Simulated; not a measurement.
## Cl started on a Rb site next to Rb started in the widest void in rocksalt RbCl, 65 atoms, charge +1

All numbers come from an electronic-structure code (PAW, plane waves, no spin–orbit coupling) at the single k point (¼, ¼, ¼) without its symmetry partners. The atoms were relaxed with PBEsol in a fixed cell; other functionals are single points on those atoms unless said otherwise. The valence top and gap of the host come from the perfect supercell at Γ, which can miss a band edge that doesn't fold there, PBEsol gap 4.89 eV, HSE06 gap 6.35 eV. The charge correction uses an assumed dielectric constant of 4.9.

Cell: a = 13.093 Å, b = 13.093 Å, c = 13.093 Å, α = 90.00°, β = 90.00°, γ = 90.00°.

Nearest atoms after relaxation, from the placed atom (for vacancies from the middle of the vacant sites): Cl at 2.27 Å, Cl at 2.27 Å, Rb at 3.01 Å, Rb at 3.01 Å.

Chemical potentials μ are those of reference phases of the elements at zero temperature by the same functional (the usual solids, diamond for C, grey Sn, and the molecules H2, N2, O2, F2, Cl2, Br2 and S8).

| functional | E(defect) − E(host) − Σ nμ + q·E_VBM (eV) | monopole (eV) | alignment (eV) | formation energy at E_F = VBM (eV) | moment (μB) | wall time, shared host |
| --- | --- | --- | --- | --- | --- | --- |
| PBEsol | -0.53 | 0.32 | 0.01 | -0.20 | 0 (no spin) | 39 s on NVIDIA GB300 (relaxation) |

Question: Estimate the formation energy and moment that HSE06 gives on these atoms.

Answer: -0.38 eV at E_F = VBM (-0.72 eV before the monopole term 0.32 eV and the alignment 0.02 eV), moment 0 (no spin).

Question: How does the monopole term follow by hand for this cubic cell?

Answer: q²·α·e²/(4πε₀)/(2εL) with the Madelung constant α = 2.837 and e²/4πε₀ = 14.40 eV·Å: 1 × 2.837 × 14.40 / (2 × 4.9 × 13.093) = 0.32 eV.

HSE06 one-electron levels near the gap (the ten most localised at most), from the host's valence top, not corrected for the charge's images:

| level (eV) | spin | filling | atoms sharing it | element of the atom with most weight |
| --- | --- | --- | --- | --- |
| 0.01 | both | 2.00 | 14.3 | Cl |
| 0.01 | both | 2.00 | 17.9 | Cl |
| 0.03 | both | 2.00 | 11.2 | Cl |
| 0.03 | both | 2.00 | 13.8 | Cl |
| 0.05 | both | 2.00 | 14.8 | Cl |
| 0.05 | both | 2.00 | 16.3 | Cl |
| 0.06 | both | 2.00 | 19.8 | spread |
| 0.06 | both | 2.00 | 20.0 | spread |
| 0.10 | both | 2.00 | 17.7 | Cl |
| 3.47 | both | 0.00 | 3.2 | Cl |

All elements are taken at their own reference at once; growth conditions shift these energies, within the limits that competing phases set.

One k point and a cell of this size can leave errors of several tenths of an eV in such numbers.
